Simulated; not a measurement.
The calculation used an electronic-structure code, DFT PBE, scalar-relativistic, plane waves, PAW. All cells share a 420 eV cutoff and Γ-centred k meshes spaced at most about 0.3 Å⁻¹ (about 0.25 or finer for metals, 2π included). No spin polarisation.

These are static total energies at zero pressure.

Task: Order these relaxed structures of HfZr₂Si₃ by energy, lowest first, with the energy over the lowest of them.
A.

```xyz
6
Lattice="5.4096 0.0000 0.0000 -2.7048 4.6848 0.0000 0.0000 0.0000 4.5205" Properties=species:S:1:pos:R:3 pbc="T T T"
Zr    0.0000    3.1232    0.0000
Zr    2.7048    1.5616    0.0000
Hf    0.0000    0.0000    0.0000
Si    2.7048    0.0000    2.2603
Si   -1.3524    2.3424    2.2603
Si    1.3524    2.3424    2.2603
```

B.

```xyz
12
Lattice="8.5436 0.0000 0.0000 -4.2718 7.3990 0.0000 0.0000 0.0000 3.5157" Properties=species:S:1:pos:R:3 pbc="T T T"
Zr    4.2718    0.0000    0.0000
Zr    2.1359    3.6995    0.0000
Zr   -2.1359    3.6995    0.0000
Zr    0.0000    0.0000    0.0000
Hf    0.0000    4.9327    1.7579
Hf    4.2718    2.4663    1.7579
Si    0.0000    2.3775    1.7579
Si    6.4847    1.1887    1.7579
Si    2.2128    6.2102    1.7579
Si    4.2718    5.0215    1.7579
Si   -2.2128    6.2102    1.7579
Si    2.0590    1.1887    1.7579
```

Result: B (0 meV/atom), A (36 meV/atom). Forms: B P6/mmm; A P6/mmm. Counting Si atoms around Hf and Zr (those within 1.25 times the shortest such distance or 1.15 times the sum of covalent radii; the shortest distance is added where it is long for a bond; a slash parts the counts of unlike sites): B has Hf 3, Zr 8/12; A has Hf 12 from 3.5 Å, Zr 6. B holds Si–Si units of three or more atoms (shortest 2.38 Å); in A the shortest Si–Si distance is 2.70 Å, near bonding range too. Both come from invented guesses.

Spin–orbit coupling, which can matter for Hf, is left out. Cells relaxed within their symmetry can be saddle points. Some types were kept out of the candidates beforehand, so the set may lack a known form.
